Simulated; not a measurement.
input.yaml

```yaml
crystal:
  lattice:
    - [3.4985646313, 0.0, 0.0]
    - [-1.7492823157, 3.0298458475, 0.0]
    - [0.0, 0.0, 11.3609440951]
  atoms:
    - { symbol: Pb, position: [1.0, 1.0, 0.0] }
    - { symbol: Pb, position: [1.0, 1.0, 0.5] }
    - { symbol: Pb, position: [0.3333333333, 0.6666666667, 0.25] }
    - { symbol: Pb, position: [0.6666666667, 0.3333333333, 0.75] }
hamiltonian:
  xc: lda
  pseudopotentials:
    kind: paw
    paw:
      Pb: "pseudopotentials/Pb.paw"
basis:
  ecutwfc: 420
  fft_grid_basis: typed
kpoints:
  mp_grid: { grid: [12, 12, 4], shift: [0, 0, 0] }
magnetization:
  spin_polarized: false
scf:
  occupations: { method: fermi_dirac, width: 0.1 }
  lower_state_search: "off"
output:
  stress: true
```

and its output:

```
Warning: the record states the generating functional pbe (its physics header spells it `PBE`), which answers neither for hamiltonian.xc's functional nor for the lda family's — results may be inconsistent (PPs are generated against a specific XC)
Engine: dft, aarch64-unknown-linux-gnu
Pseudopotentials: kind: paw
Pseudopotential: Pb, paw, valence charge 14, recommended cutoff 420 eV (normal) 
Functional definition: SPW92
  exchange = slater_x
  correlation = pw_c
Crystal: 4 atoms, lattice volume = 120.427 Å³
Basis set: ecut = 420 eV, 2347 PW (Γ)
Bands: 32, of which v1, the nominal top of the filled ones, is band 28 counted from 1 (27 counted from 0)
Symmetry: 24 space group operations
Space group: P63/mmc (ITA 194), of the structure as read, at distance tolerance 4.9e-5 Å
k-points: 57 of 576
Non-local potential: Pb, projectors of the file, l = 0: 2, l = 1: 2, l = 2: 2, l = 3: 2
PAW form: soft (Blöchl's): semilocal exchange-correlation on the pseudo side does not see the compensation charge
PAW frozen core: Pb, regenerated for the run's functional, and the local potential with it (the file was generated under x = pbe(κ = 0.804, μ = 0.2195149727645171), c = pbe(β = 0.06672455060314922))
PAW one-centre angular grid: Pb, 590 points (default); XC on 64 Gauss nodes
Initial density: superposition of atomic densities (neutral atoms: chi_scale 0, normalization atom), corrected by the library's trained network
Initial wavefunctions: pseudopotential atomic-orbital guess
Functional: x = slater, c = lda
SCF iter   1: F=—  HF=-46409.410466 eV  |F-HF|=—  |Δ(HF+E_count)|=         —  Δρ=5.07e-3  dr2=1.78e-2  ethr=1.77e-3  ⟨swp⟩=8.7  Hψ=18826  notcnv=0
automatic band count: the SCF goes on with 36 bands, as 32 were too few: the levels above may hold too much charge
SCF iter   2: F=—  HF=-46409.406538 eV  |F-HF|=—  |Δ(HF+E_count)|=   3.93e-3  Δρ=2.54e-3  dr2=4.57e-3  ethr=3.19e-5  ⟨swp⟩=2.1  Hψ=3768  notcnv=0  defer=1
SCF iter   3: F=—  HF=-46409.404988 eV  |F-HF|=—  |Δ(HF+E_count)|=   1.55e-3  Δρ=2.40e-4  dr2=1.13e-4  ethr=8.16e-6  ⟨swp⟩=2.0  Hψ=3133  notcnv=0  defer=1
SCF iter   4: F=—  HF=-46409.404996 eV  |F-HF|=—  |Δ(HF+E_count)|=   8.39e-6  Δρ=7.08e-5  dr2=9.36e-6  ethr=2.03e-7  ⟨swp⟩=2.0  Hψ=2436  notcnv=0  defer=1
SCF iter   5: F=—  HF=-46409.404996 eV  |F-HF|=—  |Δ(HF+E_count)|=   2.67e-7  Δρ=1.39e-5  dr2=4.23e-7  ethr=1.67e-8  ⟨swp⟩=1.1  Hψ=2000  notcnv=0  defer=1
SCF iter   6: F=-46409.404996 eV  HF=-46409.404996 eV  |F-HF|=9.28e-9  |Δ(HF+E_count)|=   3.07e-8  Δρ=4.38e-6  dr2=2.27e-8  ethr=1.79e-10  ⟨swp⟩=5.0  Hψ=7280  notcnv=0
SCF 1 converged in 6 iterations: F = -46409.404996 eV  dr2 = 2.27e-8
SCF converged after 6 iterations
Free energy (F): -46409.404996 eV
Harris-Foulkes:  -46409.404996 eV  (|F-HF|=9.28e-9)
Internal energy: -46409.337097 eV  (E = F + TS)
E sigma→0 (E₀):  -46409.371047 eV
Entropy (-TS):   -0.067899 eV (-16.975 meV/atom)
Fermi energy:    10.723616 eV
--- Per-component energies (eV) ---
  E_band       = -158.422819
  E_kinetic    = 1158.853592
  E_local      = -4058.520904  (includes V_loc(G=0)·N_el)
  E_nonlocal   = 1414.464555
  E_hartree    = 1603.881981
  E_xc         = -877.535076
  E_vxc        = -535.337301  (∫ρ·V_xc dr)
  E_paw        = -40409.606040  (= ΣΔE_a)
  E_vpaw       = -1345.652777  (= ΣTr[D̂ρ^β])
  E_aug_tail   = 0.000181  (compensation charges beyond the density's cutoff)
  E_ewald      = -5240.564531
  E_core_change = -0.310854  (= ΣΔE_core)
  E_smearing   = -0.067899  (= −TS)
  E_closure    = -0.000000  (closes the sum)
  Σ components = -46409.404996   (vs F -46409.404996, Δ=0.00e0)
--- Stress (GPa, compression-positive) ---
       -1.837958       0.000000       0.000000
        0.000000      -1.837958      -0.000000
        0.000000      -0.000000      -1.488821
  P = ⅓ Tr σ = -1.7216 GPa (-17.216 kbar)
```

Launched by

```sh
dft run input.yaml --threads 2 --pin off --max-ram 5120MiB --backend cpu --events-out ev --progress --plain --runs-dir out
```

On 2 threads of Arm Neoverse N1 (shared host) this took about 11 s of wall time and 22 s of CPU time.
